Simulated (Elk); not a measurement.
Bcc Ba (111), 5 layers, DFT, PBE, all-electron APW+lo, core hole, Dirac cores, scalar-relativistic bands (Elk 11.2.3 with local patches), on 2 threads of Intel(R) Xeon(R) Platinum 8259CL CPU @ 2.50GHz (Skylake/Cascade Lake) (shared host).

Command: `OMP_NUM_THREADS=2 elk`

```
tasks
  0

xctype
  20

rgkmax
  7.0

gmaxvr
  12.0

lmaxapw
  8

lmaxo
  6

lmaxi
  3

nrmtscf
  1.5

nempty
  6

epspot
  1e-06

epsengy
  1e-05

maxscl
  120

lradstp
  4

swidth
  0.00367

tshift
  .false.

sppath
  './'

avec
  13.42917970004 0.00000000000 0.00000000000
  -6.71458985002 11.63001077223 0.00000000000
  0.00000000000 0.00000000000 43.09029098417

atoms
  2
  'Ba_h1.in'
  1
  0.833333333333 0.166666666667 0.367129639679   0.000 0.000 0.000
  'Ba.in'
  4
  0.166666666667 0.833333333333 0.449982384067   0.000 0.000 0.000
  0.500000000000 0.500000000000 0.500000004587   0.000 0.000 0.000
  0.833333333333 0.166666666667 0.550017612361   0.000 0.000 0.000
  0.166666666667 0.833333333333 0.632870359305   0.000 0.000 0.000

ngridk
  5 5 1
```

Ba_h1.in (head):

```
 'Ba_h1'    : spsymb
  -56.0000    : spzn
  0.267261E-06    2.7900    58.1865    700    : rminsp, rmt, rmaxsp, nrmt
  19    : nstsp
   1   0   1   2.00000  T    : nsp, lsp, ksp, occsp, spcore
   2   0   1   2.00000  T
   2   1   1   2.00000  T
   2   1   2   4.00000  T
   3   0   1   2.00000  T
   3   1   1   2.00000  T
   3   1   2   4.00000  T
   3   2   2   4.00000  T
   3   2   3   5.50000  T
   4   0   1   2.00000  T
   4   1   1   2.00000  T
   4   1   2   4.00000  T
   4   2   2   4.00000  F
   4   2   3   6.00000  F
   5   0   1   2.00000  F
   5   1   1   2.00000  F
   5   1   2   4.00000  F
   6   0   1   2.00000  F
   6   1   1   0.50000  F
```

Sphere radii: Ba_h1 2.79, Ba 2.79 bohr.

Q: How large is the problem that the program sets up?

A: 7 irreducible k-points, 1959 basis functions at the first k-point.

Q: About how long does it take, and how much memory?

A: 11 min of wall time for 27 SCF iterations, with a peak of 0.59 GiB. Times on shared machines scatter by tens of per cent.
